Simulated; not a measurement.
ZrSnO4 on the sites of monoclinic HfO2 (relaxed group P2_1) at its r2SCAN geometry, run in a PAW code at 2 levels of theory. The calculation is spin-unpolarised, and the structure need not be a phase that has been made.

The r2SCAN input:
```yaml
crystal:
  lattice:
    - [5.1525179796, 0.0, 0.2264634691]
    - [0.0, 5.0090576464, 0.0]
    - [-0.6538757995, 0.0, 5.5097452878]
  atoms:
    - { symbol: Zr, position: [0.2649176952, 0.4708007494, 0.4669804836] }
    - { symbol: Zr, position: [0.7350823048, 0.9708007494, 0.5330195164] }
    - { symbol: Sn, position: [0.7480597726, 0.5055715806, 0.0616641609] }
    - { symbol: Sn, position: [0.2519402274, 0.0055715806, 0.9383358391] }
    - { symbol: O, position: [0.4220873193, 0.782715374, 0.6671114577] }
    - { symbol: O, position: [0.5779126807, 0.282715374, 0.3328885423] }
    - { symbol: O, position: [0.5412656941, 0.2631721388, 0.8210701593] }
    - { symbol: O, position: [0.4587343059, 0.7631721388, 0.1789298407] }
    - { symbol: O, position: [0.0751487406, 0.2722225552, 0.145436283] }
    - { symbol: O, position: [0.9248512594, 0.7722225552, 0.854563717] }
    - { symbol: O, position: [0.9472337557, 0.705517602, 0.3555458311] }
    - { symbol: O, position: [0.0527662443, 0.205517602, 0.6444541689] }
kpoints:
  mp_grid: { grid: [6, 6, 6] }
  band_path:
    path:
      - [0.0, 0.0, 0.0]
      - [0.0, 0.5, 0.0]
      - [0.0, 0.5, 0.5]
      - [0.0, 0.0, 0.5]
      - [-0.5, 0.0, 0.5]
      - [-0.5, 0.5, 0.5]
      - [-0.5, 0.5, 0.0]
      - [-0.5, 0.0, 0.0]
      - [0.0, 0.296875, 0.0]
    npoints: 1
hamiltonian:
  xc: r2scan
scf:
  occupations: { method: fixed }
  n_extra_bands: 7
output:
  forces: true
  stress: true
  eigenvalues: true
  write_density: true
  write_potential: true
  elf: true
  volumetric_format: npy
```

Main results, then, where recorded, the levels near the gap in eV from the Fermi energy (columns number the bands from 0), one row a point of the path (Γ, Z, D, B, A, E, C₂, Y₂, Γ–Z (0.59)):
```
Crystal: 12 atoms, lattice volume = 142.944 Å³
Symmetry: 2 space group operations
Space group: P21 (ITA 4)
```
```
Basis set: ecut = 500 eV, 3615 PW (Γ)
k-points: 80 of 216 (time reversal used)
SCF 1 converged in 8 iterations: F = -25028.294838 eV  dr2 = 7.74e-8
Free energy (F): -25028.294838 eV
Fermi energy:    9.223638 eV
--- Forces (eV/Å), atoms counted from 1 ---
  atom   1  Zr    -0.00120    -0.00009    -0.00037
  atom   2  Zr      0.00120    -0.00009      0.00037
  atom   3  Sn      0.00076    -0.00006    -0.00077
  atom   4  Sn    -0.00076    -0.00006      0.00077
  atom   5  O       0.00026    -0.00028    -0.00017
  atom   6  O     -0.00026    -0.00028      0.00017
  atom   7  O     -0.00057    -0.00010    -0.00044
  atom   8  O       0.00057    -0.00010      0.00044
  atom   9  O       0.00057      0.00057      0.00111
  atom  10  O     -0.00057      0.00057    -0.00111
  atom  11  O     -0.00024     0.00000      0.00038
  atom  12  O       0.00024     0.00000    -0.00038
--- Stress (GPa, compression-positive) ---
        0.016056       0.000000       0.003668
        0.000000       0.014717       0.000000
        0.003668       0.000000       0.009452
  P = ⅓ Tr σ = 0.0134 GPa (0.134 kbar)
```
```tsv
band_45	band_46	band_47	band_48	band_49	band_50	band_51	band_52
-0.534	-0.274	-0.193	-0.051	-0.030	3.784	5.220	5.579
-0.950	-0.202	-0.202	-0.067	-0.067	4.878	4.878	5.951
-0.787	-0.564	-0.564	-0.361	-0.361	5.470	5.470	5.887
-1.012	-0.833	-0.636	-0.162	-0.123	4.783	5.524	5.686
-0.674	-0.644	-0.629	-0.399	-0.122	5.169	5.173	5.871
-0.980	-0.671	-0.671	-0.468	-0.468	5.192	5.192	5.855
-0.848	-0.392	-0.392	-0.192	-0.192	5.253	5.253	5.409
-0.692	-0.481	-0.429	-0.104	-0.099	4.450	4.543	6.110
-0.664	-0.399	-0.201	-0.072	0.003	4.503	5.078	5.639
```

With r2SCAN the valence top lies at Γ–Z (0.59 of the way from Γ) and the conduction bottom at Γ, 3.78 eV higher; the smallest vertical gap, at Γ, is 3.81 eV.

Problem. Another run on the same cell gave
```
Basis set: ecut = 420 eV, 2791 PW (Γ)
k-points: 30 of 64 (time reversal used)
SCF 1 stopped early in 4 iterations: F = -24965.453783 eV  dr2 = 2.05e-4
SCF 2 stopped early in 7 iterations: F = -24977.261722 eV  dr2 = 6.78e-6
hybrid outer 1: dexx = +6.438e-2 eV, tail = 2.25e-4 eV
SCF 3 converged in 7 iterations: F = -24977.260105 eV  dr2 = 1.60e-9
hybrid outer 2: dexx = +5.535e-6 eV, tail = 1.43e-7 eV, Δε = 2.09e-3 eV, ΔF = 4.65e-3 eV/Å
SCF 4 converged in 2 iterations: F = -24977.260104 eV  dr2 = 1.10e-9
hybrid outer 3: dexx = +4.637e-9 eV, tail = 2.50e-9 eV, Δε = 5.37e-5 eV, ΔF = 1.25e-4 eV/Å
Free energy (F): -24977.260104 eV
Fermi energy:    8.435729 eV
--- Forces (eV/Å), atoms counted from 1 ---
  atom   1  Zr    -0.06213    -0.00164    -0.08087
  atom   2  Zr      0.06213    -0.00164      0.08087
  atom   3  Sn      0.02856      0.01300      0.03588
  atom   4  Sn    -0.02856      0.01300    -0.03588
  atom   5  O       0.04920    -0.02236    -0.09271
  atom   6  O     -0.04920    -0.02236      0.09271
  atom   7  O     -0.01194    -0.00499      0.07041
  atom   8  O       0.01194    -0.00499    -0.07041
  atom   9  O       0.03444      0.02671    -0.01365
  atom  10  O     -0.03444      0.02671      0.01365
  atom  11  O     -0.04114    -0.01072      0.07133
  atom  12  O       0.04114    -0.01072    -0.07133
--- Stress (GPa, compression-positive) ---
       -2.073626       0.000000      -0.058341
        0.000000      -2.045990       0.000000
       -0.058341       0.000000      -1.769908
  P = ⅓ Tr σ = -1.9632 GPa (-19.632 kbar)
```
```tsv
band_45	band_46	band_47	band_48	band_49	band_50	band_51	band_52
-0.469	-0.238	-0.184	-0.044	-0.024	4.812	6.385	6.752
-0.919	-0.198	-0.198	-0.065	-0.065	5.990	5.990	7.174
-0.802	-0.577	-0.577	-0.335	-0.335	6.657	6.657	7.078
-0.983	-0.829	-0.663	-0.154	-0.106	5.893	6.732	6.873
-0.668	-0.621	-0.573	-0.374	-0.143	6.336	6.338	7.053
-1.000	-0.718	-0.718	-0.514	-0.514	6.363	6.363	7.018
-0.881	-0.362	-0.362	-0.211	-0.211	6.422	6.422	6.535
-0.688	-0.456	-0.426	-0.123	-0.103	5.542	5.644	7.335
-0.620	-0.388	-0.189	-0.057	0.002	5.574	6.216	6.847
```
Which level of theory and mesh gave it?

Solution. It is HSE06, judged by the exchange loop and the size of the gap (a near hybrid could fit too), on 4×4×4; the blocks that differ from the first input, but for the band path:
```yaml
kpoints:
  mp_grid: { grid: [4, 4, 4] }
hamiltonian:
  xc: hse06
```
The HSE06 gap is indirect, 4.81 eV (Γ–Z (0.59 of the way from Γ) to Γ), below the direct gap of 4.84 eV at Γ. The mean pressure at these positions is -2.0 GPa, compression counted positive. (The program warns that its thresholds are loose for a hybrid's stress.)

The hybrids run on coarser meshes, which limits their stresses and small splittings of levels.

Totals of different functionals can't be compared.

No spin-orbit coupling is included; it can move band edges with weight on the heavy atoms by tenths of an eV.

Timing: 5 timed runs behind this (inputs of 12 atoms) took 5.6 to 91 s of wall time each (median 20 s), on one NVIDIA H100 GPU, with 2 threads of AMD EPYC 7R13 (Zen 3). Of these: r2SCAN single point, 5.6 s; r2SCAN relaxation, 20 s; HSE06 single point, 91 s. The times give a sense of scale, and aren't a controlled comparison. The hosts were shared, and the program was a development build.
